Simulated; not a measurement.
**67Zn nuclear quadrupole resonance in ZnSO₄**

Cell: a structure deposited in the COD whose atoms were relaxed with PBE, the cell held.

```xyz
24
Lattice="8.6040 0.0000 0.0000 0.0000 6.7460 0.0000 0.0000 0.0000 4.7740" Properties=species:S:1:pos:R:3 pbc="T T T"
Zn    0.0000    0.0000    0.0000
Zn    4.3020    0.0000    2.3870
Zn    4.3020    3.3730    2.3870
Zn    0.0000    3.3730    0.0000
S     1.5386    1.6865    2.2544
S     2.7634    5.0595    4.6414
S     5.8406    1.6865    0.1326
S     7.0654    5.0595    2.5196
O     1.1040    1.6865    3.6845
O     3.1980    5.0595    1.2975
O     5.4060    1.6865    3.4765
O     7.5000    5.0595    1.0895
O     3.0546    1.6865    2.1503
O     1.2474    5.0595    4.5373
O     7.3566    1.6865    0.2367
O     5.5494    5.0595    2.6237
O     1.0751    0.4430    1.6060
O     3.2269    6.3030    3.9930
O     5.3771    2.9300    0.7810
O     7.5289    3.8160    3.1680
O     7.5289    6.3030    3.1680
O     5.3771    0.4430    0.7810
O     3.2269    3.8160    3.9930
O     1.0751    2.9300    1.6060
```

Sites (sets of like atoms) are named by element and the number of their first atom in this list.

The numbers come from a DFT calculation (r2SCAN, plane waves and PAW, scalar-relativistic, 500 eV cutoff, Γ-centred 3×3×4 k-points, Fermi–Dirac smearing 0.02 eV).

67Zn: I = 5/2, Q = 122.0 mb (year-2017 value). Static lattice, zero field.

**Question.** At which frequencies do the 67Zn NQR lines lie?

**Answer.** For I = 5/2 and η = 0 the lines are 3|C_Q|/20 and twice that; η pulls their ratio below 2. At large η the states mix, and weaker lines appear at sums of the main ones; lines under 5 % of the strongest are left out.

| site | atoms | V_zz (10²¹ V/m²) | C_Q (MHz) | η | line frequencies (MHz) |
| --- | --- | --- | --- | --- | --- |
| Zn | 1, 2, 3, 4 | 6.71 | 19.8 | 0.77 | 4.48, 5.44, 9.91 |

At this cell the principal stresses reach 5 GPa in size with r2SCAN, which can matter for small gradients. The largest force is 0.6 eV/Å, so the atoms aren't at the calculated equilibrium and relaxing them would move these values. With these PAW files V_zz is typically within 2 to 3 % of all-electron values, but misses above 10 % occur on Zn.

Time and hardware: the run behind this (24 atoms in its input) needed 70 s on one thread of Arm Neoverse V2. Launch command: `dft run input.yaml --threads 1 --pin off --max-ram 3072MiB --backend cpu --events-out ev --progress --plain --runs-dir out`. The host was shared with other jobs. The program was a development build.
